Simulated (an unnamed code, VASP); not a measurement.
## SrTe: VASP beside the unnamed code

```
Sr Te
1.0
     0.00000    3.35276    3.35276
     3.44965    0.00000    3.35276
     3.44965    3.35276    0.00000
Sr Te
1 1
Direct
  0.00000 0.00000 0.00000
  0.50000 0.50000 0.50000
```

Change from the starting cell: uniaxial_x strain +2.9%.

Alike in both runs: task single point; functional PBE; k mesh 6 × 6 × 6; occupations fermi-dirac, width 0.02 eV; no spin polarisation.

|  | VASP | unnamed code |
| --- | --- | --- |
| version | VASP 6.6.1 | unnamed code |
| potentials or method | VASP PAW PBE potentials, release 64 (Sr_sv, Te) | plane waves, PAW |
| plane-wave cutoff (eV) | 520 | 420 |
| valence electrons in the cell | 16 | 26 |

```tsv
	VASP	unnamed code	unnamed code less VASP
gap on the k mesh at the Fermi level (eV)	1.81	1.83	+0.023
pressure (GPa)	-0.5	-0.6	-0.08
largest component of the traceless stress (GPa)	1.04	1.02	-0.017
```

The functional is the same, so the differences come from potentials, cutoffs and numerics. The two sets of potentials don't hold the same shells in valence.

Caveats: spin-orbit coupling is left out, which moves the levels of the heavy elements. A k mesh can miss the band edges.

Cost of the runs:

|  | VASP | unnamed code |
| --- | --- | --- |
| wall time | not given | 3.7 s |
| run on | 1 core | 4 threads |
| processor | AMD EPYC 9R45 (Zen 5) | not recorded |
| launch command | `mpirun -np 1 vasp_std > vasp.out` | `dft run input.yaml --threads 4 --pin off --max-ram 3686MiB --backend cpu --events-out ev --progress --plain --runs-dir out` |

Each run was timed once on a shared host, so it is rough. A time includes anything else that the run computed. The unnamed code was a development build.
